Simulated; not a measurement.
# TiB: a single-point run

The task is a single-point run on TiB. The structure is shown as the input types it.

Computed with an electronic-structure code (DFT, PBEsol, norm-conserving pseudopotentials, the program's default files, scalar-relativistic (as first typed), unless a step's input says otherwise).

### 1 The system as given

Symmetry: F-43m, No. 216, cubic system. The conventional cell has a = 4.907 Å, b = 4.907 Å, c = 4.907 Å, α = 90.00°, β = 90.00°, γ = 90.00°. Around Ti (site symmetry -43m) lie 4 B at 2.12 Å. B (site symmetry -43m) has 4 Ti at 2.12 Å as nearest neighbours.

As a file:

```cif
data_structure
_symmetry_space_group_name_H-M 'P 1'
_symmetry_Int_Tables_number 1
_cell_length_a 3.4697
_cell_length_b 3.4697
_cell_length_c 3.4697
_cell_angle_alpha 60.000
_cell_angle_beta 60.000
_cell_angle_gamma 60.000
_cell_volume 29.54
loop_
_atom_site_label
_atom_site_type_symbol
_atom_site_fract_x
_atom_site_fract_y
_atom_site_fract_z
_atom_site_occupancy
Ti1 Ti 0.25000 0.25000 0.25000 1
B1 B 0.00000 0.00000 0.00000 1
```

### 2 Input and run

File input.yaml:

```yaml
crystal:
  lattice:
    - [0.0, 2.4534163122, 2.4534163122]
    - [2.4534163122, 0.0, 2.4534163122]
    - [2.4534163122, 2.4534163122, 0.0]
  atoms:
    - { symbol: Ti, position: [0.25, 0.25, 0.25] }
    - { symbol: B, position: [0.0, 0.0, 0.0] }
kpoints:
  mp_grid: { grid: [17, 17, 17] }
scf:
  occupations: { method: fermi_dirac, width: 0.05 }
hamiltonian:
  xc: pbesol
  pseudopotentials: { kind: nc }
output:
  forces: true
  stress: true
  eigenvalues: true
  efg: { contact_densities: true }
```

Started as:

```
$ dft run input.yaml --threads 1 --pin off --max-ram 2048MiB --backend cpu --events-out ev --progress --plain --runs-dir out
```

The program printed:

```text
Error: output.efg without hamiltonian.pseudopotentials.kind: paw|paw_fr|all_electron or hamiltonian.pseudopotentials.kind: all_electron — the all-electron EFG reconstruction needs the PAW one-centre densities; drop the efg request, or set kind: paw (paw_fr under spin-orbit coupling) (under a functional that reads the kinetic-energy density, kind: paw is refused in some combinations and carries risks of its own in the rest: see hamiltonian.xc for the refusals and hamiltonian.pseudopotentials.kind for the risks, both in the input reference; kind: paw is refused beside gw.static_remainder)
```

Wall time 0.03 s (1 thread of Arm Neoverse V1, shared host); peak memory 0.03 GiB.

### 3 What went wrong

Nothing was computed: the input was turned down at the start. It says: «output.efg without hamiltonian.pseudopotentials.kind: paw|paw_fr|all_electron or hamiltonian.pseudopotentials.kind: all_electron — the all-electron EFG reconstruction needs the PAW one-centre densities; drop the efg request ...»

Look at the input: hamiltonian.pseudopotentials.kind is nc. What was asked isn't available in this combination.

Fix: set hamiltonian.pseudopotentials.kind to paw.

### 4 The mended run

Level of this run: DFT, PBEsol, PAW with the program's default frozen-core files, scalar-relativistic.

Besides the cure, the input differs in output requests.

input.yaml: that of step 2 with these lines changed.

```diff
@@ -14,3 +14,3 @@
   xc: pbesol
-  pseudopotentials: { kind: nc }
+  pseudopotentials: { kind: paw }
 output:
@@ -20 +20,2 @@
   efg: { contact_densities: true }
+  populations: true
```

Started as:

```
$ dft run input.yaml --threads 1 --pin off --max-ram 2048MiB --backend cpu --events-out ev --progress --plain --runs-dir out
```

From the output:

```text
[...]
Basis set: ecut = 420 eV, 561 PW (Γ), exchange–correlation on 48×48×48 points (8 copies of the dense FFT grid, shifted against one another)
[...]
k-points: 165 of 4913 (time reversal used)
[...]
SCF iter   1: F=—  HF=-2625.030092 eV  |F-HF|=—  |Δ(HF+E_count)|=         —  Δρ=5.80e-3  dr2=1.07e-2  ethr=1.77e-3  ⟨swp⟩=4.4  Hψ=9783  notcnv=0
preconditioner: auto → none  [metal: Δε(μ)=0.011 eV  Ē_g=5.585 eV  σ=0.050 eV  W_gap=0.05  n_scr=8 (ndim 8)  ℏωp=18.1 eV  f_vac=0.000  D(μ)=1.52/eV (n_scr^D=14)  sad-step TF]
SCF iter   2: F=—  HF=-2625.027908 eV  |F-HF|=—  |Δ(HF+E_count)|=   2.18e-3  Δρ=3.49e-3  dr2=4.61e-3  ethr=7.14e-5  ⟨swp⟩=2.0  Hψ=3987  notcnv=0
[...]
SCF iter   5: F=-2625.026650 eV  HF=-2625.026650 eV  |F-HF|=1.14e-8  |Δ(HF+E_count)|=   1.65e-7  Δρ=1.89e-5  dr2=5.76e-8  ethr=4.66e-9  ⟨swp⟩=2.3  Hψ=2530  notcnv=0
SCF iter   6: F=-2625.026650 eV  HF=-2625.026650 eV  |F-HF|=1.91e-10  |Δ(HF+E_count)|=   1.19e-8  Δρ=3.41e-6  dr2=1.63e-9  ethr=3.84e-10  ⟨swp⟩=2.5  Hψ=6439  notcnv=0
[...]
SCF converged after 6 iterations
Free energy (F): -2625.026650 eV
[...]
E sigma→0 (E₀):  -2625.020127 eV
[...]
Fermi energy:    8.494729 eV
[...]
  P = ⅓ Tr σ = 0.0200 GPa (0.200 kbar)
[...]
```

Wall time 8.2 s (1 thread of Arm Neoverse V1, shared host); peak memory 0.38 GiB.

### 5 Summary of results

| quantity | value |
| --- | --- |
| first try | refused |
| cause | not implemented for this set-up |
| second try | converged, 6 SCF cycles |
| energy (zero set by the potentials) | -2625.0267 eV |
| pressure | 0.02 GPa |
| gap on the mesh | none (metal on this mesh) |
| largest force | 0.000 eV/Å |

With the input mended the run converges in 6 SCF cycles. The reference has no spin polarisation; with Ti present, a magnetic state may lie lower.
